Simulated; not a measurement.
# LaBi: what a change of element does

All numbers are results of PBE, scalar-relativistic (spin polarisation where moments were expected) in a plane-wave PAW code at 420 eV, Gaussian smearing of 0.05 eV, not measurements.

LaBi was relaxed to zero pressure in the WC-type structure, built from a prototype.

Symmetry: P-6m2, No. 187, hexagonal system. Conventional cell: a = 4.567 Å, b = 4.567 Å, c = 4.199 Å, α = 90.00°, β = 90.00°, γ = 120.00°. Around La (site symmetry -6m2) lie 6 Bi at 3.37 Å. Around Bi (site symmetry -6m2) lie 6 La at 3.37 Å. Neighbours are those within 15 % of a site's shortest distance, so a longer bond may be listed from one end only.

Results for LaBi: a (Å) 4.567, c (Å) 4.199, V (Å³/atom) 37.91, shortest unlike bond (Å) 3.37, gap (eV) ≈0 (semimetal), B0 (GPa) 43, E_f (eV/atom) -0.86.

Q: All Bi is replaced by N and the cell relaxed again in the same space group. What comes out?

A: LaN: a (Å) 3.567, c (Å) 3.248, V (Å³/atom) 17.89, shortest unlike bond (Å) 2.62, gap (eV) semimetal (overlap 0.3), B0 (GPa) 110, E_f (eV/atom) -1.02.

The volume changes by −52.8 %, or −22.1 % in mean length, and the shortest unlike bond by -0.75 Å. The bulk modulus goes from 43.1 to 109.6 GPa. The formation energy moves by -0.16 eV/atom, so LaN is the more strongly bound against its own elements. For Bi, N the 3 valence electrons of La just fill the anion's shell; these members are semimetals at this level, the bands touching or overlapping.

Whether LaBi and LaN form in this structure isn't claimed. Spin–orbit coupling is left out, which matters for the heaviest elements here. Semimetal marks a closed-shell electron count whose filled and empty bands touch or overlap (in eV, over the k-mesh); semilocal functionals overstate such overlaps, so the smaller ones may in fact be gaps. E_f is the formation energy from the elements run alike, at 0 K, without zero-point energy or any correction for the binding of gas molecules; it is good to about 0.01 eV/atom as a calculation.

All runs used the PAW datasets of the set soft_2.

Wall times with 2 atoms in the input, where recorded: PBE fixed-volume relaxation (14 runs), 9.8 to 14 s each; PBE single point (2 runs), 13 to 25 s each. They ran on 2 threads of Arm Neoverse V2. Launch command: `dft run input.yaml --threads 2 --pin off --max-ram 2662MiB --backend cpu --events-out ev --progress --plain --runs-dir out`. Each time covers all that its run computed. The hosts were shared with other jobs. The program was a development build.
